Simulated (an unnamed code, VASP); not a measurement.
Cr: VASP beside the unnamed code

Contents of INCAR:

```
  PREC = Accurate
  ENCUT = 520
  EDIFF = 1E-6
  ISMEAR = -1
  SIGMA = 0.1
  LREAL = F
  LASPH = T
  NELM = 100
  ALGO = Normal
  ISIF = 2
  LWAVE = F
  LCHARG = T
  GGA = RP
  LELF = T
  LVHAR = T
  NBANDS = 25
```

Contents of KPOINTS:

```
Automatic mesh
0
Gamma
  10 10 15
```

Contents of POSCAR:

```
Cr
1.0
    4.3728402346      0.0000000000      0.0000000000
   -2.1864201173      3.7869907299      0.0000000000
    0.0000000000      0.0000000000      2.3693848532
Cr
3
Direct
    1.0000000000      0.0000000000      0.0000000000
    0.3333333333      0.6666666667      0.5000000000
    0.6666666667      0.3333333333      0.5000000000
```

Input for the unnamed code:

```yaml
crystal:
  lattice:
    - [4.3728402346, 0.0, 0.0]
    - [-2.1864201173, 3.7869907299, 0.0]
    - [0.0, 0.0, 2.3693848532]
  atoms:
    - { symbol: Cr, position: [1.0, 0.0, 0.0] }
    - { symbol: Cr, position: [0.3333333333, 0.6666666667, 0.5] }
    - { symbol: Cr, position: [0.6666666667, 0.3333333333, 0.5] }
hamiltonian:
  xc: rpbe
  pseudopotentials:
    kind: paw
    paw:
      Cr: "pseudopotentials/Cr.paw"
basis:
  ecutwfc: 420
  fft_grid_basis: typed
kpoints:
  mp_grid: { grid: [10, 10, 15], shift: [0, 0, 0] }
magnetization:
  spin_polarized: false
scf:
  occupations: { method: fermi_dirac, width: 0.1 }
  lower_state_search: "off"
output:
  stress: true
```

Alike in both runs: task single point; functional RPBE; k mesh 10 × 10 × 15; occupations fermi-dirac, width 0.1 eV; no spin polarisation.

|  | VASP | unnamed code |
| --- | --- | --- |
| version | VASP 6.6.1 | unnamed code |
| potentials or method | VASP PAW PBE potentials, release 64 (Cr_pv) | plane waves (420 eV) with PAW, scalar-relativistic |
| plane-wave cutoff (eV) | 520 | 420 |
| valence electrons in the cell | 36 | 42 |

|  | VASP | unnamed code | unnamed code less VASP |
| --- | --- | --- | --- |
| pressure (GPa) | -14.7 | -14.4 | +0.26 |
| largest component of the traceless stress (GPa) | 0.40 | 0.29 | -0.106 |

The functional is the same, so the differences come from potentials, cutoffs and numerics. The two sets of potentials don't hold the same shells in valence.

Caveats: the PAW data sets were made with another functional, which shifts forces and pressure a little (VASP); the run has no spin polarisation. Spin polarisation is off, so any magnetic state and its effect on volume and gap are missing.

Cost of the runs:

|  | VASP | unnamed code |
| --- | --- | --- |
| wall time | not given | 1.4 s |
| run on | 1 core | 2 threads |
| processor | Intel Xeon 6975P-C (Granite Rapids) | Intel Xeon 6975P-C (Granite Rapids) |
| launch command | `mpirun -np 1 vasp_std > vasp.out` | not recorded |

Each time is that of a single run on a shared host, so it is rough. A time includes anything else that the run computed. The unnamed code was a development build.
